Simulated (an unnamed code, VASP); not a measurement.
**Two plane-wave programs on GaP2**

File INCAR:

```
SYSTEM = GaP2
  PREC = Accurate
  ENCUT = 600
  EDIFF = 1E-6
  ISMEAR = 0
  SIGMA = 0.1
  LREAL = .False.
  LASPH = .True.
  NELM = 60
  ALGO = Normal
  ISIF = 3
  LWAVE = .False.
  LCHARG = .False.
  GGA = PE
  IBRION = 2
  NSW = 90
  EDIFFG = -0.04
```

File KPOINTS:

```
regular mesh
0
Gamma
  4 4 4
  0 0 0
```

File POSCAR:

```
GaP2
1.0
    0.0000000000      3.2759311200      3.2759311200
    3.2759311200      0.0000000000      3.2759311200
    3.2759311200      3.2759311200      0.0000000000
Ga P
1 2
Direct
    0.5000000000      0.5000000000      0.5000000000
    0.2500000000      0.2500000000      0.2500000000
    0.0000000000      0.0000000000      0.0000000000
```

Input for the unnamed code:

```yaml
crystal:
  lattice:
    - [0.0, 3.27593112, 3.27593112]
    - [3.27593112, 0.0, 3.27593112]
    - [3.27593112, 3.27593112, 0.0]
  atoms:
    - { symbol: Ga, position: [0.5, 0.5, 0.5] }
    - { symbol: P, position: [0.25, 0.25, 0.25] }
    - { symbol: P, position: [0.0, 0.0, 0.0] }
basis:
  ecutwfc: 420
kpoints:
  mp_grid: { grid: [4, 4, 4] }
hamiltonian:
  xc: pbe
scf:
  occupations: { method: gaussian, width: 0.1 }
  lower_state_search: "off"
output:
  forces: true
  stress: true
  eigenvalues: true
relax:
  adjacent_minimum: "off"
  f_tol: 0.04
  max_steps: 70
  cell: { stress_tol: 0.4 }
```

Alike in both runs: task relaxation of cell and atoms; functional PBE; k mesh 4 × 4 × 4; occupations gaussian, width 0.1 eV; no spin polarisation.

```csv
,VASP,unnamed code
version,VASP 6.6.1,unnamed code
potentials or method,"VASP PAW PBE potentials, release 64 (Ga_d, P)","scalar-relativistic, plane waves, PAW"
plane-wave cutoff (eV),600,420
valence electrons in the cell,23,23
```

The unnamed code gave:

```
gap on the k mesh at the Fermi level, each at its own relaxed structure (eV) : none
relaxed volume (Å³/atom)                                                     : 19.23
relaxed cell length with the largest relative difference (Å)                 : 4.337
energy change over the relaxation (meV/atom)                                 : -127
```

What did VASP give for the same quantities?

gap on the k mesh at the Fermi level, each at its own relaxed structure (eV): none; relaxed volume (Å³/atom): 19.17; relaxed cell length with the largest relative difference (Å): 4.332; energy change over the relaxation (meV/atom): -127.

A gap of «none» marks a metal or a gap that the smearing closes.

Caveats: the k mesh is coarse (spacing up to 0.42 Å⁻¹), so the values aren't converged; the volume moved by over 15 % (VASP).

Time and hardware:

|  | unnamed code | VASP |
| --- | --- | --- |
| wall time | 15 s | not given |
| run on | 1 thread | 1 core |
| processor | Intel Xeon at 2.5 GHz (Skylake/Cascade Lake) | Intel Xeon 6975P-C (Granite Rapids) |
| launch command | `dft run input.yaml --threads 1 --pin off --max-ram 2560MiB --backend cpu --events-out ev --progress --plain --runs-dir out` | `mpirun -np 1 vasp_std > vasp.out` |

Each time is that of a single run on a shared host, so it is rough. The unnamed code's time covers its whole relaxation, of 5 steps. The unnamed code was a development build.
